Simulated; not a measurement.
A small benchmark: atomisation enthalpy at 298 K

6 molecules of light elements (H to F); the atomisation enthalpy at 298 K in kJ/mol, computed less measured. Shapes, held fixed at every level: PBE0-D4/def2-TZVP. Flexible molecules stand in one conformer, not always the lowest. Thermal terms are harmonic and unscaled (PBE0-D4/def2-TZVP); the spin-orbit lowering of the free atoms is taken from their spectra. Programs: an electronic-structure code. Measured values: Active Thermochemical Tables, CRC Handbook of Chemistry and Physics, NIST-JANAF tables.

Levels: A = r2SCAN0-D4/def2-TZVPP; B = B2PLYP/def2-TZVPP; C = CCSD(T)/def2-TZVPP.

```json
{"molecule": "B(OH)O", "from tabulated heats": "1847", "A": "-67", "B": "-20", "C": "-76"}
{"molecule": "C3H2N2 (malononitrile)", "from tabulated heats": "3266", "A": "-117", "B": "-2", "C": "-113"}
{"molecule": "C2H5O (ethoxy radical)", "from tabulated heats": "2784", "A": "-14", "B": "-20", "C": "-69"}
{"molecule": "C4H10 (butane)", "from tabulated heats": "5173", "A": "-34", "B": "-51", "C": "-111"}
{"molecule": "C4H9N (cyclobutylamine)", "from tabulated heats": "5261", "A": "-66", "B": "-62", "C": "-143"}
{"molecule": "C4H9NO (butyramide)", "from tabulated heats": "5833", "A": "-86", "B": "-59", "C": "-167"}
```

**Question.** Sum up the errors.

**Answer.** 
```csv
level,kind,mean error,mean absolute error,worst case
r2SCAN0-D4/def2-TZVPP,global hybrid,-64.0,64.0,C3H2N2
B2PLYP/def2-TZVPP,double hybrid,-35.7,35.7,C4H9N
CCSD(T)/def2-TZVPP,coupled cluster or CI,-113.2,113.2,C4H9NO
```

On this set B2PLYP/def2-TZVPP has the smallest mean absolute error and CCSD(T)/def2-TZVPP the largest. r2SCAN0-D4/def2-TZVPP is too low in 6 of 6; B2PLYP/def2-TZVPP is too low in 6 of 6; CCSD(T)/def2-TZVPP is too low in 6 of 6. Heats of the atoms come from ATcT where it has them, that of boron, 570 kJ/mol, from recent work. The tabulated value of B(OH)O is in doubt (older tables, estimates, or at odds with other calculations) and kept here. Over the 5 molecules whose values aren't doubted the mean absolute errors are A 63.4; B 38.8; C 120.6. For CCSD(T)/def2-TZVPP the error tends to grow with the atomisation enthalpy. Correlated wave functions converge slowly with the basis. Open shells run unrestricted. The set is small.

Cost: 24 timed runs behind this (inputs of 4 to 15 atoms) needed 0.95 s to 3.5 min of wall time each (median 6.3 s), on 2 to 4 threads of AMD EPYC 7R13 or Arm Neoverse V1 (where recorded), plus one NVIDIA H100 GPU for 5 of the runs. Among them: r2SCAN0-D4/def2-TZVPP single point (6 runs), 1.1 to 14 s each on 2 to 4 threads, plus one NVIDIA H100 GPU for one of the runs; PBE0-D4/def2-TZVP vibrational analysis (6 runs), 11 s to 3.1 min each on 2 to 4 threads, plus one NVIDIA H100 GPU for one of the runs. The times give a sense of scale, and aren't a controlled comparison. Some hosts and some GPUs were shared, and the program was a development build.
